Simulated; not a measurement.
Rb2O (antifluorite) at its r2SCAN geometry, run in a PAW code at 3 levels of theory. Calculated for a static, non-magnetic cell.

The DDH-PBE0 input:
```yaml
crystal:
  lattice:
    - [0.0, 3.3746737284, 3.3746737284]
    - [3.3746737284, 0.0, 3.3746737284]
    - [3.3746737284, 3.3746737284, 0.0]
  atoms:
    - { symbol: O, position: [0.0, 0.0, 0.0] }
    - { symbol: Rb, position: [0.25, 0.25, 0.25] }
    - { symbol: Rb, position: [0.75, 0.75, 0.75] }
  host: atoms
kpoints:
  mp_grid: { grid: [4, 4, 4] }
  band_path:
    path:
      - [0.0, 0.0, 0.0]
      - [0.5, 0.0, 0.5]
      - [0.625, 0.25, 0.625]
      - [0.375, 0.375, 0.75]
      - [0.5, 0.5, 0.5]
      - [0.5, 0.25, 0.75]
    npoints: 1
hamiltonian:
  xc:
    exchange: pbe
    correlation: pbe
    exx: { coeff: inverse_dielectric }
scf:
  occupations: { method: fixed }
  n_extra_bands: 4
output:
  forces: true
  stress: true
  eigenvalues: true
```

Main results, then, where recorded, the levels near the gap in eV from the Fermi energy (columns number the bands from 0), one row a point of the path (Γ, X, U, K, L, W):
```
Crystal: 3 atoms, lattice volume = 76.864 Å³
Symmetry: 48 space group operations
Space group: Fm-3m (ITA 225)
```
```
ε∞ on k-mesh 4×4×4 of a primitive cell: xx 3.5027, yy 3.5027, zz 3.5027; 3/Tr ε∞, of that cell with its empty space = 0.2854980657649381
Basis set: ecut = 420 eV, 1459 PW (Γ)
k-points: 8 of 64
hybrid outer 1: dexx = +1.759e-2 eV, tail = 1.56e-5 eV
hybrid outer 2: dexx = +7.480e-7 eV, tail = 2.68e-8 eV, Δε = 1.53e-3 eV
hybrid SCF converged: 2 outer / 10 inner (+4 warm-up)
Free energy (F): -7107.262976 eV
Fermi energy:    4.444143 eV
--- Stress (GPa, compression-positive) ---
        0.067833       0.000000       0.000000
        0.000000       0.067833       0.000000
        0.000000       0.000000       0.067833
  P = ⅓ Tr σ = 0.0678 GPa (0.678 kbar)
```
```tsv
band_7	band_8	band_9	band_10	band_11	band_12	band_13	band_14
-10.773	-10.773	-0.681	-0.681	-0.681	3.686	6.963	6.963
-10.581	-10.428	-0.783	0.000	0.000	4.957	7.929	8.080
-10.786	-10.475	-0.518	-0.111	-0.090	5.191	7.970	8.311
-10.786	-10.475	-0.518	-0.111	-0.090	5.191	7.970	8.311
-11.362	-11.143	-0.318	-0.291	-0.291	5.767	8.407	8.407
-10.509	-10.503	-0.329	-0.329	-0.033	5.285	7.930	7.930
```

DDH-PBE0 gives an indirect gap of 3.69 eV, from X to Γ; the least direct gap is 4.37 eV at Γ.

PBE0. Against the first input these blocks differ (the band path and keys that only write files left aside):
```yaml
hamiltonian:
  xc: pbe0
```
(crystal.host left out)

```
Basis set: ecut = 420 eV, 1459 PW (Γ)
k-points: 8 of 64
hybrid outer 1: dexx = +1.211e-2 eV, tail = 2.31e-5 eV
hybrid outer 2: dexx = +5.380e-7 eV, tail = 1.49e-8 eV, Δε = 3.99e-3 eV
hybrid SCF converged: 2 outer / 10 inner (+4 warm-up)
Free energy (F): -7106.639795 eV
Fermi energy:    4.636477 eV
--- Stress (GPa, compression-positive) ---
        0.223837       0.000000       0.000000
        0.000000       0.223837       0.000000
        0.000000       0.000000       0.223837
  P = ⅓ Tr σ = 0.2238 GPa (2.238 kbar)
```
```tsv
band_7	band_8	band_9	band_10	band_11	band_12	band_13	band_14
-10.710	-10.710	-0.679	-0.679	-0.679	3.401	6.649	6.649
-10.521	-10.369	-0.782	0.000	0.000	4.670	7.609	7.759
-10.724	-10.415	-0.517	-0.111	-0.090	4.904	7.650	7.990
-10.724	-10.415	-0.517	-0.111	-0.090	4.904	7.650	7.990
-11.296	-11.076	-0.319	-0.289	-0.289	5.477	8.094	8.094
-10.448	-10.443	-0.329	-0.329	-0.034	4.998	7.610	7.610
```

PBE0 gives an indirect gap of 3.40 eV, from X to Γ; the least direct gap is 4.08 eV at Γ. The mean stress, +0.2 GPa, is small, and the program warns that its thresholds are loose for a hybrid's stress.

Task: In the first input these blocks are replaced (the band path and keys that only write files left aside):
```yaml
hamiltonian:
  xc: hf
```
(crystal.host left out)
What comes out?

Result:
```
Basis set: ecut = 420 eV, 1459 PW (Γ)
k-points: 8 of 64
hybrid outer 1: dexx = +5.062e-1 eV, tail = 1.64e-3 eV
hybrid outer 2: dexx = +1.845e-4 eV, tail = 6.52e-6 eV, Δε = 4.52e-2 eV
hybrid outer 3: dexx = +1.348e-6 eV, tail = 7.30e-8 eV, Δε = 4.19e-3 eV, ΔF = 1.85e-17 eV/Å
hybrid SCF converged: 3 outer / 19 inner (+4 warm-up)
Free energy (F): -7013.390535 eV
Fermi energy:    1.578431 eV
--- Stress (GPa, compression-positive) ---
        2.098925       0.000000       0.000000
        0.000000       2.098925       0.000000
        0.000000       0.000000       2.098925
  P = ⅓ Tr σ = 2.0989 GPa (20.989 kbar)
```
```tsv
band_7	band_8	band_9	band_10	band_11	band_12	band_13	band_14
-11.668	-11.668	-0.702	-0.702	-0.702	9.553	13.572	13.572
-11.435	-11.259	-0.765	0.000	0.000	10.728	14.464	14.858
-11.670	-11.313	-0.514	-0.102	-0.098	10.939	14.663	14.891
-11.670	-11.313	-0.514	-0.102	-0.098	10.939	14.663	14.891
-12.335	-12.102	-0.317	-0.317	-0.287	11.489	14.834	14.834
-11.356	-11.340	-0.326	-0.326	-0.028	11.005	14.582	14.582
```
The Hartree-Fock gap is indirect, 9.55 eV (X to Γ), below the direct gap of 10.26 eV at Γ. At this geometry Hartree-Fock finds +2.1 GPa, compression counted positive: its own equilibrium volume is larger. The stress of a hybrid is loosely converged here.

Totals of different functionals can't be compared.

The runs are scalar-relativistic, without spin-orbit coupling.

The meshes of the hybrids are coarse, so their gaps aren't converged to the digits shown.

Time and hardware: 7 timed runs behind this (inputs of 3 atoms) needed 3.2 to 56 s of wall time each (median 34 s), on 2 threads (processor not recorded). For example: PBE band structure, 3.2 s; PBE relaxation, 9.9 s; r2SCAN relaxation, 11 s; PBE0 single point, 42 s. Each time covers all that its run computed. The program was a development build.
